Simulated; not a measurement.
Trial structure of HfH2F2, not yet relaxed:

```
CELL_PARAMETERS angstrom
-1.81469 1.81469 4.16338
1.81469 -1.81469 4.16338
1.81469 1.81469 -4.16338
ATOMIC_POSITIONS crystal
Hf 0.00000 0.00000 0.00000
H 0.75000 0.25000 0.50000
H 0.25000 0.75000 0.50000
F 0.38000 0.38000 0.00000
F 0.62000 0.62000 0.00000
```

Theory: DFT PBE, scalar-relativistic, plane waves, PAW. Settings: cutoff 420 eV, Γ-centred mesh 6×6×6 on the computed 5-atom cell, Gaussian smearing of 0.10 eV; no spin polarisation.

Formation energies are uncorrected and refer to the elements' standard structures at the same level (F₂, H₂ as molecules).

Q: How far from equilibrium is it?

A: The pressure is -12.7 GPa (the mean over three directions, positive in compression), the largest force is 1.81 eV/Å, and the energy is −0.07 eV/atom against the elements. The shortest distance is 2.00 Å.

Q: Is it a good guess?

A: A rough one: relaxing gains about 0.66 eV/atom (the start's value is from the coarse mesh, so the gain is rough) in 25 ionic steps and ends at −0.73 eV/atom on the finer mesh. The symmetry stays I4/mmm (No. 139). The volume per atom grows by 8.3 %, from 11.0 to 11.9 Å³. The shortest distance goes from 2.00 Å (F–F) to 1.92 Å (Hf–F). The ratio c/a of the conventional cell changes by a factor of 0.59. Conventional cell: a = 4.434 Å, c = 6.040 Å. Hf is surrounded by 2 F at 1.92 Å; around H lie 4 F at 2.25 Å (long against covalent radii, as for large ions); F is surrounded by 1 Hf at 1.92 Å, 1 F at 2.20 Å and 4 H at 2.25 Å.

The last run used a 12×12×12 mesh for its 5-atom cell and Gaussian smearing of 0.10 eV. Spin–orbit coupling, which can matter for Hf, is left out. With hydrogen, zero-point motion can shift formation energies by some tens of meV/atom. The relaxation can't lower the symmetry of the start, and the grade says only how near the guess is to its own end. Symmetry constrained the relaxation, so the result can be a saddle point. Another cell of HfH2F2 relaxed alike, in Cmmm, lies 0.89 eV/atom lower, so this cell isn't the stable form at this level.

Wall time of the runs with 5 atoms in the input, where recorded: PBE single point, 3 s; PBE cell relaxation (3 runs), 31 to 94 s each. They ran on one thread of Arm Neoverse V1. Launch command: `dft run input.yaml --threads 1 --pin off --max-ram 2560MiB --backend cpu --events-out ev --progress --plain --runs-dir out`. The times give a sense of scale, and aren't a controlled comparison. The hosts were shared, so the times are rough. The program was a development build.
